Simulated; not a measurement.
These are results of DFT PBE, scalar-relativistic, plane waves, PAW, and for the lanthanide a 4f-in-core norm-conserving potential, in the program, not measurements. All cells share a 690 eV cutoff and Γ-centred k meshes spaced about 0.3 Å⁻¹ or finer (0.25 for metals, 2π included). Collinear spin where magnetic atoms keep a moment.

All energies are static (0 K, no zero-point motion).

Two relaxed structures of Tb4WO:

A. (ferromagnetic moments up to 0.9 μB)

```yaml
crystal:
  lattice:
    - [3.38636, 0.00000, 0.00000]
    - [-1.69318, 2.93268, 0.00000]
    - [0.00000, 0.00000, 13.98439]
  atoms:
    - { symbol: Tb, position: [0.66667, 0.33333, 0.61340] }
    - { symbol: Tb, position: [0.00000, 0.00000, 0.83679] }
    - { symbol: Tb, position: [0.00000, 0.00000, 0.16321] }
    - { symbol: Tb, position: [0.66667, 0.33333, 0.38660] }
    - { symbol: W, position: [0.66667, 0.33333, 0.00000] }
    - { symbol: O, position: [0.00000, 0.00000, 0.50000] }
```

B. (no moments)

```yaml
crystal:
  lattice:
    - [2.74542, 1.58507, 5.56181]
    - [-2.74542, 1.58507, 5.56181]
    - [0.00000, -3.17014, 5.56181]
  atoms:
    - { symbol: Tb, position: [0.37458, 0.37458, 0.37458] }
    - { symbol: Tb, position: [0.83283, 0.83283, 0.83283] }
    - { symbol: Tb, position: [0.16717, 0.16717, 0.16717] }
    - { symbol: Tb, position: [0.62542, 0.62542, 0.62542] }
    - { symbol: W, position: [0.00000, 0.00000, 0.00000] }
    - { symbol: O, position: [0.50000, 0.50000, 0.50000] }
```

Task: Which form is favoured at zero pressure, and by what margin per atom?

Result: A is lower, by 77 meV/atom. A has space group P-6m2 (No. 187), 23.1 Å³/atom and no gap on its mesh; B has space group R-3m (No. 166), 24.2 Å³/atom and no gap. Counting Tb or W atoms around O (for each partner element, those within 1.25 times its shortest distance or 1.15 times the sum of covalent radii, where it is the nearest in units of that sum or under 1.3), A has O 6 and B has O 2. Their magnetic states differ too, which can make part of the margin. The denser one is the lower, and pressure would at first widen the difference. Both come from trial cells of a structure search, whose lowest cell (P-3m1, 23.2 Å³/atom) lies 103 meV/atom below the lower of the two.

Spin–orbit coupling, which can matter for W, is left out. A magnetic state wasn't ruled out in cells without spin, among them R-3m. Another magnetic order may lie lower. Cells relaxed within their symmetry can be saddle points. Some structure types and database cells were kept out of the candidates from the start, so a known form may be missing.

The lanthanide is trivalent by construction, without f bands, f moments or other valences.

Timing: 3 of the runs behind this (PBE cell relaxation; inputs of 6 atoms) needed 64 s to 12 min of wall time each, on one thread of Intel Xeon Platinum 8488C (Sapphire Rapids). Launch command: `dft run input.yaml --threads 1 --pin off --max-ram 2816MiB --backend cpu --events-out ev --progress --plain --runs-dir out`. The hosts were shared, so the times are rough. The program was a development build.
